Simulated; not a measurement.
Theory: DFT PBE, scalar-relativistic, plane waves, PAW. Settings: cutoff 420 eV, Γ-centred meshes spaced at most about 0.3 Å⁻¹, and about 0.25 Å⁻¹ or finer for metals (2π included), Gaussian smearing. No spin polarisation.

Temperature and zero-point effects are left out.

Two relaxed structures of Zr2Zn3N2:

A.

```yaml
crystal:
  lattice:
    - [4.41719, 0.00000, 0.00000]
    - [0.00000, 4.41719, 0.00000]
    - [0.00000, 0.00000, 6.11327]
  atoms:
    - { symbol: Zr, position: [0.00000, 0.50000, 0.21547] }
    - { symbol: Zr, position: [0.50000, 0.00000, 0.21547] }
    - { symbol: Zn, position: [0.00000, 0.50000, 0.72276] }
    - { symbol: Zn, position: [0.50000, 0.00000, 0.72276] }
    - { symbol: Zn, position: [0.50000, 0.50000, 0.54688] }
    - { symbol: N, position: [0.00000, 0.00000, 0.21014] }
    - { symbol: N, position: [0.50000, 0.50000, 0.19542] }
```

B.

```yaml
crystal:
  lattice:
    - [3.20716, 0.00000, 0.00000]
    - [-1.60358, 2.77748, 0.00000]
    - [0.00000, 0.00000, 11.42953]
  atoms:
    - { symbol: Zr, position: [0.33333, 0.66667, 0.23475] }
    - { symbol: Zr, position: [0.00000, 0.00000, 0.00569] }
    - { symbol: Zn, position: [0.66667, 0.33333, 0.45730] }
    - { symbol: Zn, position: [0.33333, 0.66667, 0.80749] }
    - { symbol: Zn, position: [0.00000, 0.00000, 0.63482] }
    - { symbol: N, position: [0.00000, 0.00000, 0.34541] }
    - { symbol: N, position: [0.66667, 0.33333, 0.11954] }
```

Question: Which would you expect to be lower, and how large is the difference?

Answer: B is lower, by 190 meV/atom. A has space group P4mm (No. 99), 17.0 Å³/atom and no gap on its mesh; B has space group P3m1 (No. 156), 14.5 Å³/atom and no gap. Counting Zn or Zr atoms around N (for each partner element, those within 1.25 times its shortest distance or 1.15 times the sum of covalent radii, where it is the nearest in units of that sum or under 1.3; a plus sign parts groups by distance over the sum of covalent radii; a slash parts the counts of unlike sites), A has N 4/4+1 and B has N 3+3/6. The denser one is the lower, and pressure would at first widen the difference. Both come from invented guesses. The lowest form computed isn't among them: it has space group I4/mmm (No. 139), 13.7 Å³/atom and lies 77 meV/atom below the best shown.

Cells relaxed within their symmetry can be saddle points. Some types were kept out of the candidates beforehand, so the set may lack a known form.
